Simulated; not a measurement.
The calculation used an electronic-structure code, DFT PBE, scalar-relativistic, plane waves, PAW. Settings: cutoff 420 eV, Γ-centred meshes spaced at most about 0.3 Å⁻¹, and about 0.25 Å⁻¹ or finer for metals (2π included), Gaussian smearing. No spin polarisation.

Temperature and zero-point effects are left out.

Question: Order these relaxed structures of Si4Ru by energy, lowest first, with the energy over the lowest of them.
A.

```
CELL_PARAMETERS angstrom
3.73688 -3.77449 0.00000
3.73688 3.77449 0.00000
0.00000 0.00000 2.77111
ATOMIC_POSITIONS crystal
Si 0.68244 0.31755 0.00000
Si 0.26468 0.26468 0.50000
Si 0.73532 0.73532 0.50000
Si 0.31755 0.68244 0.00000
Ru 0.00000 0.00000 0.00000
```

B.

```
CELL_PARAMETERS angstrom
5.29307 0.00000 0.00000
0.00000 5.29307 0.00000
0.00000 0.00000 2.78836
ATOMIC_POSITIONS crystal
Si 0.22638 0.77362 0.50000
Si 0.77362 0.77362 0.50000
Si 0.22638 0.22638 0.50000
Si 0.77362 0.22638 0.50000
Ru 0.50000 0.50000 0.00000
```

C.

```
CELL_PARAMETERS angstrom
-2.75422 2.75422 2.75422
2.75422 -2.75422 2.75422
2.75422 2.75422 -2.75422
ATOMIC_POSITIONS crystal
Si 0.50000 0.50000 0.50000
Si 0.50000 0.00000 0.00000
Si 0.00000 0.00000 0.50000
Si 0.00000 0.50000 0.00000
Ru 0.00000 0.00000 0.00000
```

Answer: B (0 meV/atom), A (325 meV/atom), C (479 meV/atom). Forms: B P4/mmm; A Cmmm; C Im-3m. Counting Si atoms around Ru (those within 1.25 times the shortest such distance or 1.15 times the sum of covalent radii): B has Ru 8; A has Ru 6; C has Ru 8. B holds Si–Si units of three or more atoms (shortest 2.40 Å) (bonds between like non-metal atoms; other contacts aren't counted). Origin: A and C, invented; B, invented, then shaken at random and relaxed again. Shaken at random and relaxed again, A falls into B, 0.32 eV/atom lower, so it is a saddle point or a shallow minimum.

Cells without such a test can be saddle points. Some types were kept out of the candidates beforehand, so the set may lack a known form.
